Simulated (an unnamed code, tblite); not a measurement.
## A script for InAs (GFN2-xTB)

These are simulated results from tblite 0.8.0, not measurements. The cell was built from a prototype and was relaxed with r2SCAN in plane waves (unnamed code). Not every such cell is a known phase. All runs are without spin polarisation.

Space group P6_3mc (No. 186), hexagonal; a = 4.312 Å, c = 7.079 Å in the conventional setting, 28.50 Å³ an atom. In has 4 As at 2.64–2.65 Å; As has 4 In at 2.64–2.65 Å.

tblite solves periodic systems at the zone centre alone, so the script builds a cluster of 3×3×2 conventional cells (72 atoms), which folds in a coarse mesh of k points.

The script, run.py:

```python
import json
from ase import Atoms
from ase.build import make_supercell
from ase.units import Bohr, GPa, Hartree
from tblite.interface import Calculator

atoms = Atoms(['In', 'In', 'As', 'As'],
              cell=[[4.31205893, 0.0, 0.0], [-2.15602946, 3.73435257, 0.0], [0.0, 0.0, 7.07917031]],
              scaled_positions=[[0.333333333, 0.666666667, 0.000234412], [0.666666667, 0.333333333, 0.500234412], [0.333333333, 0.666666667, 0.374765588], [0.666666667, 0.333333333, 0.874765588]],
              pbc=True)
cluster = make_supercell(atoms, [[3, 0, 0], [0, 3, 0], [0, 0, 2]])
calc = Calculator('GFN2-xTB', cluster.numbers, cluster.positions / Bohr, lattice=cluster.cell[:] / Bohr, periodic=cluster.pbc)
calc.set('temperature', 0.02 / Hartree)
calc.set('max-iter', 150)
res = calc.singlepoint()
levels = res.get('orbital-energies') * Hartree
nv = round(res.get('orbital-occupations').sum() / 2)
cells = len(cluster) // len(atoms)
out = {'energy_per_cell': res.get('energy') * Hartree / cells, 'homo': levels[nv - 1], 'lumo': levels[nv],
       'stress': (-res.get('virial') * Hartree / cluster.get_volume() / GPa).tolist(), 'charges': res.get('charges')[:len(atoms)].tolist(), 'electrons': 2 * nv / cells}
json.dump(out, open('results.json', 'w'))
for key, value in out.items():
    print(key, value)
```

Command: `python run.py`.

What it printed:

```
------------------------------------------------------------
  cycle        total energy    energy error   density error
------------------------------------------------------------
      1     -127.8778738698  -1.2823710E+02   1.6521443E-01
      2     -129.3996220590  -1.5217482E+00   2.0106536E-01
      3     -130.4584453767  -1.0588233E+00   1.2587733E-01
      4     -130.4237845956   3.4660781E-02   6.5775258E-02
      5     -130.5748039103  -1.5101931E-01   2.6741008E-02
      6     -130.5793691794  -4.5652692E-03   3.4213121E-02
      7     -130.5694875095   9.8816699E-03   2.0252573E-02
      8     -130.5655818737   3.9056358E-03   2.2900877E-02
      9     -130.5664238967  -8.4202307E-04   1.2576048E-02
     10     -130.5655609341   8.6296260E-04   8.6884470E-03
     11     -130.5659713496  -4.1041549E-04   1.6659083E-03
     12     -130.5659460439   2.5305705E-05   1.0730937E-03
     13     -130.5659629750  -1.6931084E-05   5.7016084E-04
     14     -130.5659675243  -4.5493027E-06   2.7515381E-04
     15     -130.5659684343  -9.0997224E-07   1.7914578E-04
     16     -130.5659684149   1.9435163E-08   1.5195106E-04
     17     -130.5659686519  -2.3707710E-07   9.8407435E-05
     18     -130.5659687103  -5.8355226E-08   7.9328120E-05
     19     -130.5659687110  -7.6278184E-10   7.9185665E-05
     20     -130.5659687128  -1.7088269E-09   7.6339283E-05
     21     -130.5659687101   2.6640521E-09   6.9942933E-05
     22     -130.5659687122  -2.1510118E-09   6.2906258E-05
     23     -130.5659687296  -1.7372798E-08   3.9454740E-05
     24     -130.5659687321  -2.4695339E-09   1.8309085E-05
------------------------------------------------------------

energy_per_cell -197.38227648967955
homo -8.83633672637031
lumo -8.817653395238374
stress [[5.905141736237465, -7.790462428513587e-06, -2.499427779189626e-07], [-7.790462428427602e-06, 5.905132313950583, 1.443137490438744e-07], [-2.4994277792671867e-07, 1.443137490534866e-07, 4.606801916447642]]
charges [-0.04094361335927893, -0.04096289620585003, 0.040917193192074305, 0.04092502612700695]
electrons 16.0
```

The cycle table is in hartree for the whole cluster, and the lines after it are in eV (the energy for one cell). The printed stress is in GPa and positive in compression, and the pressure is its mean diagonal.

GFN2-xTB gives a level spacing of 0.02 eV, too small to call a gap. On the same cell, plane-wave PBE (unnamed code, 12×12×4 k points and the special points) gives no gap at the points read and r2SCAN a gap of 0.14 eV; on shared hosts these took about 21 and 51 core-seconds on the 4-atom cell. Semilocal gaps usually lie below measured ones.

The same script was run on cells scaled at fixed shape and fractional coordinates:

```
volume (Å³/atom)  energy (meV/atom)  pressure (GPa, positive in compression)  gap (eV)
           25.08              192.1                                    12.89      1.17
           26.79               80.1                                     9.21      0.10
           28.50                0.0                                     5.47      0.02
           30.21              -40.4                                     2.23      0.01
           31.92              -51.6                                    -0.02      0.01
```

The pressure crosses zero near 31.9 Å³/atom, but the curve is too rough for a fit.

xTB was fitted mostly to molecules, and a small cluster samples few k points, so gaps, pressures and kinks along a curve can be far from a solid's.

No spin-orbit coupling is included; it can move band edges with weight on the heavy atoms by tenths of an eV.
